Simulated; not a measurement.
Space group R-3:H (No. 148). a = 10.440 Å, b = 10.440 Å, c = 9.673 Å, α = 90.00°, β = 90.00°, γ = 120.00°
```
atom  site  symmetry       x       y       z
  Si   18f         1  0.9492  0.7637  0.2043
  Si    6c        3. 0.0000  0.0000  0.8767
  Ge   18f         1  0.1928  0.9502  0.5453
```

Equation of state of this Si4Ge3 structure (not necessarily the ground state), with shape and atoms relaxed at each volume where symmetry leaves them free. Computed with an electronic-structure code, DFT PBE, scalar-relativistic, plane waves, PAW.

Cutoff 420 eV; k points 6×6×6 on the computed 14-atom cell (Γ-centred); Gaussian smearing, width 0.02 eV; no spin polarisation.

```json
{"V (Å³/atom)": "19.133", "E − E(largest V) (meV/atom)": "51.08", "P (GPa)": "12.98", "gap on mesh (eV)": "0.51"}
{"V (Å³/atom)": "19.785", "E − E(largest V) (meV/atom)": "6.79", "P (GPa)": "8.89", "gap on mesh (eV)": "0.57"}
{"V (Å³/atom)": "20.438", "E − E(largest V) (meV/atom)": "-22.17", "P (GPa)": "5.43", "gap on mesh (eV)": "0.62"}
{"V (Å³/atom)": "21.090", "E − E(largest V) (meV/atom)": "-38.13", "P (GPa)": "2.49", "gap on mesh (eV)": "0.67"}
{"V (Å³/atom)": "21.742", "E − E(largest V) (meV/atom)": "-43.08", "P (GPa)": "0.01", "gap on mesh (eV)": "0.71"}
{"V (Å³/atom)": "22.395", "E − E(largest V) (meV/atom)": "-38.71", "P (GPa)": "-2.10", "gap on mesh (eV)": "0.67"}
{"V (Å³/atom)": "23.047", "E − E(largest V) (meV/atom)": "-26.46", "P (GPa)": "-3.87", "gap on mesh (eV)": "0.58"}
{"V (Å³/atom)": "23.916", "E − E(largest V) (meV/atom)": "0.00", "P (GPa)": "-5.81", "gap on mesh (eV)": "0.47"}
```

Q: Fit a third-order Birch–Murnaghan equation, E = E0 + (9V0B0/16)·[(x − 1)³B0' + (x − 1)²(6 − 4x)] with x = (V0/V)^(2/3), to E(V).

A: V0 = 21.75 Å³/atom, B0 = 76 GPa, B0' = 4.5.

The cell was found from a proposed guess, not taken from experiment.

Time and hardware: of two of the runs behind this (PBE cell relaxation; inputs of 14 atoms), the shorter needed 40 s of wall time and the longer 4.3 min, on one thread of Intel Xeon Platinum 8259CL (Skylake/Cascade Lake). Launch command: `dft run input.yaml --threads 1 --pin off --max-ram 2560MiB --backend cpu --events-out ev --progress --plain --runs-dir out`. The hosts were shared, so the times are rough. The program was a development build.
